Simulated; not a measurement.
**CuF2: from the start to rest**

Wanted: the geometry at rest of CuF2 (a strained cell with displaced atoms), relaxing cell and atoms, and its electronic structure there.

Method: DFT, r2SCAN, with U_eff = 4.89 eV on Cu d, collinear spin, plane waves, PAW.

## Step 1: The cell

Cell: a = 3.499 Å, b = 4.422 Å, c = 4.690 Å, α = 86.57°, β = 79.82°, γ = 92.95°. Nearest neighbours (Å): Cu1: 4 F at 1.71 to 2.21; Cu2: 5 F at 1.65 to 2.14; F3: 3 Cu at 2.00 to 2.21; F4: 2 Cu at 1.65 to 1.71; F5: 2 Cu at 1.89 to 1.96; F6: 2 Cu at 1.89 to 2.14.

The coordinates stand in the input below.

It starts from an earlier solution of the starting cell (checkpoint.read).

## Step 2: Relaxing

input.yaml

```yaml
crystal:
  lattice:
    - [3.496636, -0.087846, 0.097316]
    - [-0.121296, 4.418153, 0.153029]
    - [0.704102, 0.139463, 4.634469]
  atoms:
    - { symbol: Cu, position: [0.983591, 0.982134, 0.012885] }
    - { symbol: Cu, position: [0.407202, 0.507703, 0.467272] }
    - { symbol: F, position: [0.936372, 0.330268, 0.33557] }
    - { symbol: F, position: [0.586343, 0.781368, 0.217014] }
    - { symbol: F, position: [0.00204, 0.711755, 0.715233] }
    - { symbol: F, position: [0.456058, 0.148827, 0.783279] }
kpoints:
  mp_grid: { grid: [5, 4, 4], shift: [0.0, 0.0, 0.0] }
magnetization:
  spin_polarized: true
scf:
  occupations: { method: fermi_dirac, width: 0.05 }
  lower_state_search: "off"
hamiltonian:
  pseudopotentials: { kind: paw }
  xc: r2scan
  hubbard:
    projectors: all-electron-ortho-atomic
    sites: [{ species: Cu, l: d, u_eff: 4.89 }]
basis:
  ecutwfc: 500
  fft_grid_basis: typed
relax:
  max_steps: 60
  cell: { p_target: 0.0 }
output:
  forces: true
  stress: true
  eigenvalues: true
  bader: false
  populations: true
  elf: true
  write_potential: true
  volumetric_format: npy
  dos:
    e_range: [-12, 8]
    de: 0.05
    projected: { site_lists: { Cu: [Cu], F: [F] } }
checkpoint:
  read: saved_state
```

On the command line:

```bash
$ dft run input.yaml --threads 2 --pin off --max-ram 4096MiB --backend cpu --events-out ev --progress --plain --runs-dir out
```

Before running it: what results should come out? Wanted: moves; energy gained; largest move; cell; volume; pressure at the end; gap; least direct gap; net moment.

As calculated:

```
                            quantity                                                                      value
                               moves                                                                          7
                       energy gained                                                             286.5 meV/atom
                        largest move                                                               0.31 Å (Cu2)
space group (0.01 Å), before / after                                                                P1 / P2_1/c
                                cell  a = 3.295 Å, b = 4.543 Å, c = 4.589 Å, α = 90.00°, β = 83.90°, γ = 89.98°
                              volume                                                     11.38 Å³/atom (-4.0 %)
                 pressure at the end                                                                   0.00 GPa
                          gap (mesh)                                                          3.66 eV, indirect
                    least direct gap                                                                    3.87 eV
                          net moment                                                           0.00 μB per cell
                      largest moment                                                     0.82 μB on Cu (sphere)
```

What this shows: The volume shrank by 4.0 %, and the largest move of an atom is 0.31 Å apart from the change of the cell; the energy fell by 286.5 meV per atom. The shape changed more than that tells: the edges moved by -6, +3, -2 %. Within 0.01 Å the space group went from P1 to P2_1/c. There is a gap of 3.66 eV, with the least direct gap at 3.87 eV; within 0.7 eV of the edges the states project mainly on F p (60 %) and Cu d (38 %) below and Cu d (81 %) and F p (16 %) above. Spin sits mostly on Cu (0.82 μB); the arrangement is compensated, with 0.00 μB net per cell.

Caveats: one start, so the state may not be the lowest.

Run time: the run behind this (6 atoms in its input) took 4.4 min (wall time) on 2 threads of Intel Xeon Platinum 8488C (Sapphire Rapids), with a peak memory of 0.82 GiB. The host was shared, so the time is rough. The program was a development build.
